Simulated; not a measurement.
CsZr₂P₃O₁₂: 91Zr NMR of the central transition

Cell: a COD entry, ions relaxed with PBE at fixed cell.

```cif
data_CsZr2P3O12
_symmetry_space_group_name_H-M 'R-3c:H'
_symmetry_Int_Tables_number 167
_cell_length_a 8.5758
_cell_length_b 8.5758
_cell_length_c 24.9061
_cell_angle_alpha 90.000
_cell_angle_beta 90.000
_cell_angle_gamma 120.000
loop_
_atom_site_label
_atom_site_type_symbol
_atom_site_symmetry_multiplicity
_atom_site_Wyckoff_symbol
_atom_site_fract_x
_atom_site_fract_y
_atom_site_fract_z
Cs Cs 6 b 0.0000 0.0000 0.5000
Zr Zr 12 c 0.0000 0.0000 0.6534
P P 18 e 0.3845 0.3333 0.0833
O13 O 36 f 0.8145 0.5540 0.0363
O25 O 36 f 0.9743 0.7962 0.1038
```

One atom of each set is listed; the run and its k-mesh use a cell of 36 atoms with edges of 9.67, 9.67, 9.67 Å.

Level of theory: DFT, r2SCAN, plane waves and PAW, scalar-relativistic, 500 eV cutoff, Γ-centred 3×3×3 k-points, Fermi–Dirac smearing 0.02 eV.

91Zr has I = 5/2 and Q = -176.0 mb (Pyykkö 2018); at 21.1 T its Larmor frequency is ν₀ = 83.9 MHz. Only the quadrupole interaction is simulated: positions count from each site's isotropic chemical shift, and J coupling is left out, as are shift anisotropy and dipolar coupling, which fast spinning averages.

Simulated pattern of one Zr site (fast magic-angle spinning, Gaussian broadening 0.9 kHz):

(offset (kHz), height): (-25.94, 0), (-25.33, 1), (-24.72, 3), (-24.11, 5), (-23.50, 5), (-22.89, 5), (-22.28, 5), (-21.67, 5), (-21.06, 5), (-20.45, 5), (-19.85, 5), (-19.24, 6), (-18.63, 6), (-18.02, 6), (-17.41, 6), (-16.80, 7), (-16.19, 18), (-15.58, 65), (-14.97, 74), (-14.36, 53), (-13.75, 44), (-13.14, 40), (-12.53, 37), (-11.93, 36), (-11.32, 35), (-10.71, 34), (-10.10, 34), (-9.49, 34), (-8.88, 35), (-8.27, 36), (-7.66, 37), (-7.05, 39), (-6.44, 42), (-5.83, 47), (-5.22, 54), (-4.61, 70), (-4.01, 100), (-3.40, 68), (-2.79, 9), (-2.18, 0)

Task: Which |C_Q| and η does the pattern imply?

Result: The pattern spans 21.3 kHz before broadening and its centre of gravity is at -9.95 kHz, which fixes P_Q; the places of the horns and steps fix η. That gives P_Q = 11.8 MHz, |C_Q| = 11.8 MHz and η = 0.00. The sign of C_Q can't be read from the pattern.

An axis of threefold or higher order runs through Zr, so V_zz lies along it and η is zero.

The largest force is 0.5 eV/Å, so the atoms aren't at the calculated equilibrium and relaxing them would move these values. Without spin–orbit coupling (the program notes it for Zr) the gradients can shift by some per cent, and by up to a factor of two, as the program warns.

The run took 2.2 min of wall time (2.2 min of CPU time) and 2.6 GiB at its peak, on 1 thread of Arm Neoverse V2 (aarch64; 8 cores open to the job, memory cap 3.0 GiB, no GPU), a shared host with a load of 0.3 a core.
